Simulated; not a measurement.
Wanted: the native input for a run.

```
Task                : relaxation of cell and atoms
Functional          : LDA
Potentials or basis : built-in PAW
Cutoff              : 420 eV (not typed: the program's choice for these potentials)
k mesh              : 9 × 9 × 9
Occupations         : fermi-dirac, width 0.05 eV
Spin                : no spin polarisation
```

MoP:

```
Mo P
1.0
     0.00000    2.65266    2.65266
     2.65266    0.00000    2.65266
     2.65266    2.65266    0.00000
Mo P
1 1
Direct
  0.50000 0.50000 0.50000
  0.00000 0.00000 0.00000
```

The cell was built by a generator and needn't be a form met in nature.

The input as run:

input.yaml

```yaml
crystal:
  lattice:
    - [0.0, 2.65265912, 2.65265912]
    - [2.65265912, 0.0, 2.65265912]
    - [2.65265912, 2.65265912, 0.0]
  atoms:
    - { symbol: Mo, position: [0.5, 0.5, 0.5] }
    - { symbol: P, position: [0.0, 0.0, 0.0] }
hamiltonian:
  xc: lda
  pseudopotentials: { kind: paw }
kpoints:
  mp_grid: { grid: [9, 9, 9] }
scf:
  occupations: { method: fermi_dirac, width: 0.05 }
output:
  forces: true
  stress: true
  eigenvalues: true
relax:
  f_tol: 0.01
  max_steps: 40
  cell: { stress_tol: 0.05 }
```

Potentials or basis: built-in PAW.

Launch:

```console
$ dft run input.yaml --threads 2 --pin off --max-ram 5632MiB --backend cpu --events-out ev --progress --plain --runs-dir out
```

It gave:

| Item | Value |
| --- | --- |
| Relaxed volume | 14.49 Å³/atom |
| Relaxed cell | a = 3.448 Å, b = 3.448 Å, c = 3.448 Å, α = 60.00°, β = 60.00°, γ = 60.00° |
| Space group after relaxing (to 0.05 Å) | Fm-3m (No. 225) |
| Energy gained by relaxing | 509.3 meV/atom |
| Ionic steps | 6 |
| Pressure after relaxing | 0.0 GPa |
| Band gap on the k mesh | none (metal or under the smearing width) |

Caveat: the volume moved by over 15 %; the plane-wave basis is chosen anew once the cell has moved, so the energies of steps on either side of that aren't comparable; the PAW data sets come from PBE, with cores solved anew for the run's functional, which leaves a small shift of forces and pressure.

Wall time 3.8 s on 2 threads of Arm Neoverse V2 (shared host), peak memory 0.29 GiB.
